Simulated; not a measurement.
An input:

```yaml
crystal:
  lattice:
    - [3.5707001494, 0.0, 0.0]
    - [-1.7853500747, 3.0923170387, 0.0]
    - [0.0, 0.0, 2.1926199766]
  atoms:
    - { symbol: Be, position: [1.0, 1.0, 1.0] }
    - { symbol: Be, position: [0.3333333333, 0.6666666667, 0.5] }
    - { symbol: Be, position: [0.6666666667, 0.3333333333, 0.5] }
hamiltonian:
  xc: r2scan
  pseudopotentials:
    kind: paw
    paw:
      Be: "pseudopotentials/Be.paw"
basis:
  ecutwfc: 500
  fft_grid_basis: typed
kpoints:
  mp_grid: { grid: [13, 13, 19], shift: [0, 0, 0] }
magnetization:
  spin_polarized: false
scf:
  occupations: { method: fermi_dirac, width: 0.1 }
```

Terminal output

```
Engine: dft, x86_64-unknown-linux-gnu
Pseudopotentials: kind: paw
Pseudopotential: Be, paw, valence charge 2, recommended cutoff 500 eV (meta_gga) 
Functional definition: r2SCAN
  parameter k0 = 0.174
  parameter k1 = 0.065
  parameter a1 = 4.9479
  exchange = r2scan_x(k0 = k0, k1 = k1, a1 = a1)
  correlation = r2scan_c
Crystal: 3 atoms, lattice volume = 24.210 Å³
Basis set: ecut = 500 eV, 619 PW (Γ), exchange–correlation on 108×108×64 points (64 copies of the dense FFT grid, shifted against one another)
Bands: 7, of which v1, the nominal top of the filled ones, is band 3 counted from 1 (2 counted from 0)
Symmetry: 24 space group operations
Space group: P6/mmm (ITA 191), of the structure as read, at distance tolerance 2.9e-5 Å
k-points: 210 of 3211
Non-local potential: Be, projectors of the file, l = 0: 2, l = 1: 2, l = 2: 1
PAW form: soft (Blöchl's): semilocal exchange-correlation on the pseudo side does not see the compensation charge
PAW frozen core: Be, regenerated for the run's functional (the file was generated under x = pbe(κ = 0.804, μ = 0.2195149727645171), c = pbe(β = 0.06672455060314922))
PAW one-centre angular grid: Be, 302 points (default); XC on 255 of its mesh's 2635 points in the sphere
Initial density: superposition of atomic densities (neutral atoms: chi_scale 0, normalization atom), corrected by the library's trained network
Initial wavefunctions: pseudopotential atomic-orbital guess
Functional: x = r2scan, c = r2scan; τ floored in thin density (d = 2e-4 eV/Å³)
SCF iter   1: F=—  HF=-279.432618 eV  |F-HF|=—  |Δ(HF+E_count)|=         —  Δρ=4.10e-3  dr2=3.27e-3  dr2_τ=8.24e-2  ethr=1.77e-3  ⟨swp⟩=5.8  Hψ=11828  notcnv=0
SCF iter   2: F=—  HF=-279.447191 eV  |F-HF|=—  |Δ(HF+E_count)|=   1.46e-2  Δρ=3.63e-3  dr2=2.60e-3  dr2_τ=1.24e-5  ethr=5.45e-5  ⟨swp⟩=2.0  Hψ=4617  notcnv=0  defer=3
SCF iter   3: F=—  HF=-279.446820 eV  |F-HF|=—  |Δ(HF+E_count)|=   3.71e-4  Δρ=6.54e-4  dr2=7.28e-5  dr2_τ=3.89e-5  ethr=4.33e-5  ⟨swp⟩=1.0  Hψ=1467  notcnv=0  defer=3
SCF iter   4: F=—  HF=-279.446818 eV  |F-HF|=—  |Δ(HF+E_count)|=   1.98e-6  Δρ=6.36e-4  dr2=7.17e-5  dr2_τ=5.46e-6  ethr=1.21e-6  ⟨swp⟩=2.0  Hψ=2093  notcnv=0  defer=3
SCF iter   5: F=—  HF=-279.446813 eV  |F-HF|=—  |Δ(HF+E_count)|=   4.59e-6  Δρ=1.20e-4  dr2=2.94e-6  dr2_τ=5.84e-8  ethr=1.20e-6  ⟨swp⟩=1.0  Hψ=1467  notcnv=0  defer=3
SCF iter   6: F=—  HF=-279.446813 eV  |F-HF|=—  |Δ(HF+E_count)|=   1.29e-7  Δρ=5.89e-5  dr2=6.70e-7  dr2_τ=3.38e-9  ethr=4.90e-8  ⟨swp⟩=1.0  Hψ=1469  notcnv=0  defer=3
SCF iter   7: F=-279.446813 eV  HF=-279.446813 eV  |F-HF|=4.94e-9  |Δ(HF+E_count)|=   6.51e-8  Δρ=1.35e-5  dr2=3.44e-8  dr2_τ=3.62e-10  ethr=1.67e-9  ⟨swp⟩=1.0  Hψ=3567  notcnv=0
SCF 1 converged in 7 iterations: F = -279.446813 eV  dr2 = 3.44e-8
SCF converged after 7 iterations
Free energy (F): -279.446813 eV
Harris-Foulkes:  -279.446813 eV  (|F-HF|=4.94e-9)
Internal energy: -279.430328 eV  (E = F + TS)
E sigma→0 (E₀):  -279.438570 eV
Entropy (-TS):   -0.016485 eV (-5.495 meV/atom)
Fermi energy:    8.660353 eV
--- Per-component energies (eV) ---
  E_band       = 16.344977
  E_kinetic    = 62.038660
  E_local      = 9.323216  (includes V_loc(G=0)·N_el)
  E_nonlocal   = 12.671837
  E_hartree    = 0.108035
  E_xc         = -56.647824
  E_vxc        = -66.585818  (∫ρ·V_xc dr)
  E_paw        = -182.693118  (= ΣΔE_a)
  E_vpaw       = -3.953789  (= ΣTr[D̂ρ^β])
  E_aug_tail   = -0.000001  (compensation charges beyond the density's cutoff)
  E_vtau       = 2.634775  (kinetic-family band-sum trace: ∫τ·v_τ [+ j·A + Jᵃ·Aᵃ] dr)
  E_ewald      = -124.195051
  E_core_change = -0.036081  (= ΣΔE_core)
  E_smearing   = -0.016485  (= −TS)
  E_closure    = 0.000000  (closes the sum)
  Σ components = -279.446813   (vs F -279.446813, Δ=0.00e0)
```

Launched by

```sh
dft run input.yaml --threads 1 --pin off --max-ram 3584MiB --backend cpu --events-out ev --progress --plain --runs-dir out
```

On 1 thread of Intel(R) Xeon(R) Platinum 8259CL CPU @ 2.50GHz (Skylake/Cascade Lake) (shared host) this took about 7 s of wall time and 7 s of CPU time.
